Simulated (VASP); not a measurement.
The system is NdO.

```
CELL_PARAMETERS angstrom
3.17322 0.00000 0.00000
-1.58661 2.74809 0.00000
0.00000 0.00000 3.09691
ATOMIC_POSITIONS crystal
Nd 0.00000 0.00000 0.00000
O 0.66667 0.33333 0.50000
```

The cell comes from a database or a generator and needn't be the stable form of this composition.

* Program: VASP 6.6.1
* Task: relaxation of cell and atoms
* Functional: PBE
* Potentials or basis: VASP PAW PBE potentials, release 64 (Nd, O)
* Cutoff: 600 eV
* k mesh: 7 × 7 × 7
* Occupations: fermi-dirac, width 0.05 eV
* Spin: collinear spin, ferromagnetic start
* Starting moments: [3.0, 0.0] μB

At the start: pressure 28.8 GPa; volume 13.50 Å³/atom.

**Question.** How do energy, volume and symmetry change on relaxing?

**Answer.** Over 10 steps the energy falls by 231.4 meV/atom and the volume is 16.45 Å³/atom (+21.8 %); space group P-6m2 (No. 187, to 0.05 Å); moment 3.92 μB per cell.

Step by step:
```tsv
step	energy change (eV)	largest force (eV/Å)	pressure (GPa)	volume (Å³)
1	0.0000	0.0000	28.77	27.01
2	-0.2530	0.0000	-10.83	37.64
3	-0.4400	0.0000	-0.13	32.78
4	-0.4400	0.0000	0.19	32.65
5	-0.4609	0.0000	-0.01	32.85
6	-0.4628	0.0000	-0.09	32.93
7	-0.4628	0.0000	-0.10	32.93
8	-0.4628	0.0000	0.09	32.88
9	-0.4628	0.0000	0.02	32.90
10	-0.4628	0.0000	0.01	32.90
```

Final structure:
```yaml
crystal:
  lattice:
    - [3.44220, 0.00000, 0.00000]
    - [-1.72110, 2.98104, 0.00000]
    - [0.00000, 0.00000, 3.20635]
  atoms:
    - { symbol: Nd, position: [0.00000, 0.00000, 0.00000] }
    - { symbol: O, position: [0.66667, 0.33333, 0.50000] }
```

Caveat: the magnetic or orbital state may not be the lowest; the electronic state changed during the relaxation; the volume moved by over 15 % at a fixed basis, so the end points are rough; without U or exact exchange the f levels are misplaced, which can close gaps and shift moments and volumes.

Cost: the PBE cell relaxation behind this (2 atoms in its input) took 11 min (wall time) on one MPI rank of Intel Xeon Platinum 8259CL (Skylake/Cascade Lake). Command: `mpirun -np 1 vasp_std > vasp.out`. The host was shared with other jobs.
